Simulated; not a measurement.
# Structure search for TeO5

Level of theory: DFT PBE, scalar-relativistic, plane waves, PAW. Settings: cutoff 420 eV, Γ-centred meshes spaced at most about 0.3 Å⁻¹, and about 0.25 Å⁻¹ or finer for metals (2π included), Gaussian smearing. No spin polarisation.

The zero of energy is the elements' standard structures at the same level (O₂ as a molecule); no fitted shifts are applied.

These are static total energies at zero pressure. The comparison covers the computed candidates alone. The k mesh leaves some 4 meV/atom of noise in the energy of each metallic cell. No dispersion correction is applied, so the spacing and binding between layers, chains or molecules are poorly described (P-31m, I4/mmm, P4/mmm at 16.2 Å³/atom, P6/mmm at 12.4 Å³/atom, P6/mmm at 16.2 Å³/atom), and this can change margins and order among such cells. Spin–orbit coupling, which can matter for Te, is left out. The reference form of Te is held partly by dispersion forces, which this level lacks.

Invented guesses were relaxed alike, and ends that match in structure were merged. ΔE counts from the first row. Coordination counts O atoms around Te (those within 1.25 times the shortest such distance or 1.15 times the sum of covalent radii, 1.27 where that leaves under three; the shortest distance is added where it exceeds 1.18 times the sum of covalent radii). The ends were matched against large subsets of the Crystallography Open Database and the Materials Project, so a missing match doesn't prove that a structure is unreported.

```tsv
#	reached from	type and space group	atoms	Å³/atom	coordination	ΔE (meV/atom)	gap on mesh (eV)	in databases
1	a cell proposed by chemical analogy	P-31m (No. 162)	12	19.9	Te 6	0	0.00	no match
2	a cell proposed by chemical analogy	P4/mmm (No. 123)	6	11.4	Te 6	299	0.00	no match
3	a cell proposed by chemical analogy, changed on relaxing	R-3m (No. 166)	6	11.4	Te 6	334	0.00	no match
4	random cell	I4/mmm (No. 139)	6	14.3	Te 8	1258	0.00	no match
5	Hf5Pb type (P4/mmm)	P4/mmm (No. 123)	6	16.2	Te 8 from 2.4 Å	1268	0.00	no match
6	YbNi5 type (P6/mmm)	P6/mmm (No. 191)	6	12.4	Te 6	1378	0.00	no match
7	Mg5Pb type (P-62m)	P-62m (No. 189)	6	10.2	Te 6	1379	0.00	no match
8	random cell	P6/mmm (No. 191)	6	16.2	Te 6	1845	0.00	no match
```

The lowest: Space group P-31m (No. 162), trigonal, a = 5.198 Å, c = 10.207 Å. Around Te lie 6 O at 1.97 Å and 3 Te at 3.00 Å; O on a site of symmetry 3 has 1 O at 1.22 Å; O on a site of symmetry m is surrounded by 2 Te at 1.97 Å. Its energy over the elements is −0.41 eV/atom. Whether it is stable depends on the other phases of the system, which aren't compared here. An observed structure of this formula, if there is one, may be missing.

```cif
data_structure
_symmetry_space_group_name_H-M 'P 1'
_symmetry_Int_Tables_number 1
_cell_length_a 5.1979
_cell_length_b 5.1979
_cell_length_c 10.2066
_cell_angle_alpha 90.000
_cell_angle_beta 90.000
_cell_angle_gamma 120.000
_cell_volume 238.81
loop_
_atom_site_label
_atom_site_type_symbol
_atom_site_fract_x
_atom_site_fract_y
_atom_site_fract_z
_atom_site_occupancy
Te1 Te 0.66667 0.33333 0.00000 1
Te2 Te 0.33333 0.66667 0.00000 1
O1 O 0.66667 0.33333 0.44046 1
O2 O 0.66667 0.33333 0.55954 1
O3 O 0.33333 0.66667 0.55954 1
O4 O 0.33333 0.66667 0.44046 1
O5 O 0.62140 0.62140 0.10873 1
O6 O 0.00000 0.62140 0.89127 1
O7 O 0.37860 0.00000 0.10873 1
O8 O 0.37860 0.37860 0.89127 1
O9 O 0.00000 0.37860 0.10873 1
O10 O 0.62140 0.00000 0.89127 1
```

The second: Space group P4/mmm (No. 123), tetragonal, a = 4.136 Å, c = 3.996 Å. Te has 6 O at 2.00–2.07 Å; O on a site of symmetry 4mm has 1 O at 1.19 Å; O on a site of symmetry mmm has 2 Te at 2.07 Å; O on a site of symmetry 4/mmm has 2 Te at 2.00 Å. Counting O atoms around Te, the first and the second both have Te 6. The first holds Te–Te nets (shortest 3.00 Å) and O–O pairs (shortest 1.22 Å, as in O₂); the second holds O–O pairs (shortest 1.19 Å, as in O₂). Cells relaxed within their symmetry can be saddle points.

```
Te O
1.0
     4.13641    0.00000    0.00000
     0.00000    4.13641    0.00000
     0.00000    0.00000    3.99620
Te O
1 5
Direct
  0.00000 0.00000 0.00000
  0.50000 0.50000 0.64834
  0.50000 0.50000 0.35166
  0.50000 0.00000 0.00000
  0.00000 0.50000 0.00000
  0.00000 0.00000 0.50000
```

Some structure types and database cells were kept out of the candidates from the start, so a known form may be missing.
